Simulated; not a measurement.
Computed with DFT PBE, scalar-relativistic, plane waves, PAW. All cells share a 420 eV cutoff and Γ-centred k meshes spaced about 0.3 Å⁻¹ or finer (0.25 for metals, 2π included). No spin polarisation.

Temperature and zero-point effects are left out.

Two relaxed structures of ScAsSe4:

A.

```cif
data_structure
_symmetry_space_group_name_H-M 'Cmcm'
_symmetry_Int_Tables_number 63
_cell_length_a 7.1932
_cell_length_b 11.1283
_cell_length_c 8.0162
_cell_angle_alpha 90.000
_cell_angle_beta 90.000
_cell_angle_gamma 90.000
_cell_volume 641.68
loop_
_atom_site_label
_atom_site_type_symbol
_atom_site_symmetry_multiplicity
_atom_site_Wyckoff_symbol
_atom_site_fract_x
_atom_site_fract_y
_atom_site_fract_z
_atom_site_occupancy
Sc1 Sc 4 a 0.00000 0.00000 0.00000 1
As1 As 4 c 0.50000 0.15636 0.25000 1
Se1 Se 8 f 0.50000 0.26019 0.99287 1
Se2 Se 8 g 0.25627 0.99937 0.25000 1
```

B.

```cif
data_structure
_symmetry_space_group_name_H-M 'P2/m'
_symmetry_Int_Tables_number 10
_cell_length_a 6.2128
_cell_length_b 3.6227
_cell_length_c 6.7588
_cell_angle_alpha 90.000
_cell_angle_beta 97.128
_cell_angle_gamma 90.000
_cell_volume 150.94
loop_
_atom_site_label
_atom_site_type_symbol
_atom_site_symmetry_multiplicity
_atom_site_Wyckoff_symbol
_atom_site_fract_x
_atom_site_fract_y
_atom_site_fract_z
_atom_site_occupancy
Sc1 Sc 1 a 0.00000 0.00000 0.00000 1
As1 As 1 f 0.00000 0.50000 0.50000 1
Se1 Se 2 m 0.24728 0.00000 0.69146 1
Se2 Se 2 n 0.24982 0.50000 0.20966 1
```

**Question.** Which would you expect to be lower, and how large is the difference?

**Answer.** B is lower, by 16 meV/atom. A has space group Cmcm (No. 63), 26.7 Å³/atom and no gap on its mesh; B has space group P2/m (No. 10), 25.2 Å³/atom and no gap. Counting Se atoms around As and Sc (those within 1.25 times the shortest such distance or 1.15 times the sum of covalent radii, 1.27 where that leaves under three), A has Sc 6, As 4 and B has Sc 6, As 6. In A, around Sc lie 6 Se at 2.67–2.72 Å; As has 4 Se at 2.36–2.48 Å; Se on its first site is surrounded by 1 As at 2.36 Å and 1 Sc at 2.67 Å; 1 more site not described. In B, around Sc lie 6 Se at 2.67–2.74 Å; As is surrounded by 6 Se at 2.61–2.65 Å; around Se on its first site lie 2 As at 2.61 Å and 1 Sc at 2.74 Å; 1 more site not described. Both come from trial cells of a structure search, whose lowest cell (P1, 28.1 Å³/atom) lies 149 meV/atom below the lower of the two.

The k mesh leaves some 4 meV/atom of noise in the energy of each metallic cell. No dispersion correction is applied, so the spacing and binding between layers, chains or molecules are poorly described (P2/m), and this can change margins and order among such cells. Trial moments fell under 0.15 μB along the way in Cmcm and P2/m; another start might hold them. Cells relaxed within their symmetry can be saddle points. Some candidate types were left out of the draw beforehand, so a known form may be missing.

Wall times with 6 to 12 atoms in the input, where recorded: PBE single point (2 runs), 43 to 69 s each; PBE cell relaxation (3 runs), 4.4 to 5.4 min each. They ran on one thread of Intel Xeon 6975P-C (Granite Rapids). Launch command: `dft run input.yaml --threads 1 --pin off --max-ram 2560MiB --backend cpu --events-out ev --progress --plain --runs-dir out`. Each time covers all that its run computed. The hosts were shared with other jobs. The program was a development build.
